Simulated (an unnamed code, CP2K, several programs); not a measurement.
Energy against volume for an ordered 6-atom cell of Sc2AlN3 on the rocksalt lattice (I4/mmm), at fixed shape and fractional coordinates, computed by several methods (PBE and r2SCAN, where shown, with plane waves in the unnamed code); the cell shown is that of r2SCAN. With free coordinates or axes held, a curve is too stiff, and on another method's shape its minimum isn't the method's own volume. The symmetry is I4/mmm (No. 139, tetragonal); conventional cell a = 3.113 Å, c = 12.991 Å, 10.49 Å³ an atom. Around Sc lie 6 N at 2.11–2.32 Å; around N lie 1 Al at 2.06 Å and 5 Sc at 2.20–2.32 Å; around N lie 2 Sc at 2.11 Å and 4 Al at 2.20 Å; around Al lie 6 N at 2.06–2.20 Å. Note: simulated data, non-magnetic, for a generated structure that need not be the stable one. Energies count from each curve's lowest point; fits are third-order Birch-Murnaghan.

```
Sc N Al
1.0
    -1.55625    1.55625    6.49555
     1.55625   -1.55625    6.49555
     1.55625    1.55625   -6.49555
Sc N Al
2 3 1
Cartesian
  0.0000 0.0000 10.8817
  0.0000 0.0000 2.1094
  0.0000 0.0000 8.5587
  0.0000 0.0000 0.0000
  0.0000 0.0000 4.4324
  0.0000 0.0000 6.4956
```

Question: PBE, on the shape of its own relaxed cell, gives

| V (Å³/atom) | E (meV/atom) |
| --- | --- |
| 9.993 | 27.54 |
| 10.312 | 6.53 |
| 10.631 | 0.00 |
| 10.950 | 5.88 |
| 11.269 | 22.40 |

What equilibrium volume and bulk modulus follow?

Answer: V₀ = 10.63 Å³ an atom and B₀ = 207 GPa.

Question: r2SCAN, on the shape of its own relaxed cell, gives

| V (Å³/atom) | E (meV/atom) |
| --- | --- |
| 9.859 | 29.35 |
| 10.173 | 6.96 |
| 10.488 | 0.00 |
| 10.802 | 6.29 |
| 11.117 | 23.96 |

What equilibrium volume and bulk modulus follow?

Answer: V₀ = 10.49 Å³ an atom and B₀ = 224 GPa.

light PBE (260 eV, its own mesh), on the shape of the cell shown:
```
V (Å³/atom)  E (meV/atom)
      9.649         68.85
     10.068         31.35
     10.488          4.49
     10.907          0.00
     11.327         29.33
     11.746         68.45
```
The points scatter about a smooth fit, as a low cutoff and a light mesh can make them, so no fit is quoted.

Question: PBE/SZV (CP2K), on the shape of the cell shown, gives
```
V (Å³/atom)  E (meV/atom)
      9.229        140.27
      9.859         33.26
     10.488          0.00
     11.117         20.27
     11.746         79.35
```
This method gives a far smaller gap than DFT in a full basis, or none.
What equilibrium volume and bulk modulus follow?

Answer: V₀ = 10.53 Å³ an atom and B₀ = 221 GPa.

PBE/DZVP (CP2K), on the shape of the cell shown:
```csv
V (Å³/atom),E (meV/atom)
9.229,151.84
9.859,40.78
10.488,0.00
11.117,11.16
11.746,60.88
```
V₀ = 10.64 Å³ an atom and B₀ = 206 GPa.

Wall times with 6 atoms in the input, where recorded: PBE single point in the unnamed code (11 runs), 0.7 to 5.1 s each; r2SCAN single point in the unnamed code (5 runs), 11 to 12 s each. They ran on 2 threads of Arm Neoverse V1. The hosts were shared, so the times are rough. The unnamed code was a development build.
